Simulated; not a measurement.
Is this Si₄Mo structure a true minimum?

It was reached by relaxing an invented guess, and it needn't be the stable form of this composition.

Theory: DFT PBE, scalar-relativistic, plane waves, PAW. Plane waves to 420 eV, a k mesh through Γ of 14×14×14 on the computed 5-atom cell and Gaussian smearing (0.10 eV); no spin polarisation.

The cell below (5 atoms, space group I4/mmm (No. 139)) is relaxed within its symmetry.

```
Si Mo
1.0
    -1.66541    1.66541    6.32725
     1.66541   -1.66541    6.32725
     1.66541    1.66541   -6.32725
Si Mo
4 1
Direct
  0.40174 0.40174 0.00000
  0.79008 0.79008 0.00000
  0.20992 0.20992 0.00000
  0.59826 0.59826 0.00000
  0.00000 0.00000 0.00000
```

For the test a repeat of it with 10 atoms (edges 3.33, 6.66, 6.75 Å) was strained at random (σ = 1.5 % a component), the atoms were moved at random (σ = 0.10 Å), and all was relaxed again on a coarse 6×4×6 mesh (in the run’s order of axes) with 0.20 eV smearing, with no symmetry imposed.

Question: What happens?

Answer: It returns, within 1 meV/atom of the unmoved cell on that mesh and with the same symmetry when read at 0.1 Å (P-1 at 0.01 Å, so small strains and shifts remain). No instability shows in this cell; modes of other wave vectors, which need another repeat, aren't tested.

Wall times, where recorded: PBE single point (10 atoms), 15 s; PBE cell relaxation (2 runs, 5 to 10 atoms), 2.5 to 3.7 min each. They ran on one thread of Intel Xeon at 2.7 GHz. Launch command: `dft run input.yaml --threads 1 --pin off --max-ram 2560MiB --backend cpu --events-out ev --progress --plain --runs-dir out`. This isn't a like-for-like benchmark. The hosts were shared with other jobs. The program was a development build.
